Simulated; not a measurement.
Consider a crystal of Li3Ga2 in space group P3m1 (No. 156), with Li on 1b, 1c and 1b; Ga on 1a and 1c. The guess for Li3Ga2 was made by a generator: close-packed layers stacked ABACB (elements of the layers in order: Li Li Li Ga Ga).

Theory: DFT PBE, scalar-relativistic, plane waves, PAW. Cutoff 420 eV, Γ-centred mesh, Gaussian smearing, no spin polarisation.

Formation energies are uncorrected and refer to the elements' standard structures at the same level.

Q: Predict the relaxed structure.

A:

Space group P3m1 (No. 156). a = 3.009 Å, b = 3.009 Å, c = 11.716 Å, α = 90.00°, β = 90.00°, γ = 120.00°
| atom | site | symmetry | x | y | z |
| --- | --- | --- | --- | --- | --- |
| Li | 1b | 3m. | 0.3333 | 0.6667 | 0.9952 |
| Li | 1c | 3m. | 0.6667 | 0.3333 | 0.2137 |
| Li | 1b | 3m. | 0.3333 | 0.6667 | 0.4325 |
| Ga | 1a | 3m. | 0.0000 | 0.0000 | 0.6166 |
| Ga | 1c | 3m. | 0.6667 | 0.3333 | 0.8113 |

Li on its first site is surrounded by 3 Ga at 2.77 Å and 9 Li at 3.01–3.09 Å; Li on its second site is surrounded by 12 Li at 3.01–3.10 Å; Li on its third site is surrounded by 3 Ga at 2.77 Å and 9 Li at 3.01–3.10 Å; around Ga on its first site lie 3 Li at 2.77 Å and 9 Ga at 2.87–3.01 Å; 1 more site not described. Another local minimum with the same sites may exist.

Q: Where does its energy lie, and is it a metal?

A: The formation energy is −0.10 eV/atom and the gap on the 12×12×4 mesh of the 5-atom cell is 0 eV (a metal). Whether it is stable depends on the other phases of the system, which aren't compared here.

The last run used Gaussian smearing of 0.10 eV. A structure relaxed within its symmetry needn't be a true minimum.

Wall-clock times with 5 atoms in the input, where recorded: PBE single point, 6.5 s; PBE cell relaxation (2 runs), 43 s to 5.5 min each. They ran on one thread of Intel Xeon at 2.5 GHz (Skylake/Cascade Lake). Launch command: `dft run input.yaml --threads 1 --pin off --max-ram 2560MiB --backend cpu --events-out ev --progress --plain --runs-dir out`. Each time covers all that its run computed. The hosts were shared, so the times are rough. The program was a development build.
